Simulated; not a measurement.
## Zone-centre phonons of SnGe at -1.7 GPa: input and output

Computed with an electronic-structure code, DFT PBE, scalar-relativistic, plane waves, PAW.

Launched with:
```bash
dft run input.yaml --threads 1 --pin off --max-ram 1228MiB --backend cpu --events-out ev --progress --plain --runs-dir out
```

Input (bare energies are in eV):
```yaml
crystal:
  lattice:
    - [0.0, 2.9357, 2.9357]
    - [2.9357, 0.0, 2.9357]
    - [2.9357, 2.9357, 0.0]
  atoms:
    - { symbol: Ge, position: [0.0, 0.0, 0.0] }
    - { symbol: Sn, position: [0.5, 0.5, 0.5] }
basis:
  ecutwfc: 420
kpoints:
  mp_grid: { grid: [12, 12, 12] }
hamiltonian:
  xc: pbe
scf:
  occupations: { method: fermi_dirac, width: 0.15 }
output:
  eigenvalues: true
phonons:
  method: dfpt
  eigenvectors: true
```

The end of the output:
```
--- Phonons (Γ-DFPT): 2 representative perturbations + reference, on 163 of 1728 k-points (Σ response iterations 6) ---
  k mesh reduced under 8 symmetry operations, with k and −k counted as one. Each operation leaves every solved perturbation unchanged. A smaller set is not used because it would not reduce the number of displacements ...
  ASR residual: 1.041e-4 → 0.000e0 eV/Å²; symmetrization residual: 1.077e-5 eV/Å²
  ASR residual per site (eV/Å²): 1.04e-4 1.87e-5
  Γ frequencies (cm⁻¹): 0.00 0.00 0.00 114.31 114.31 114.31
  non-analytic LO–TO correction: not included (Born effective charges unavailable; polar crystals: no LO–TO splitting at Γ)
```

The run took 26 s on 1 thread of Intel(R) Xeon(R) Platinum 8559C (Emerald Rapids) (shared host), peak memory 0.79 GiB.

The cell is the ideal cubic rocksalt prototype; this isn't the usual structure of the compound. In a metal, frequencies and elastic constants depend on the k mesh and the smearing, soft modes and shear constants most.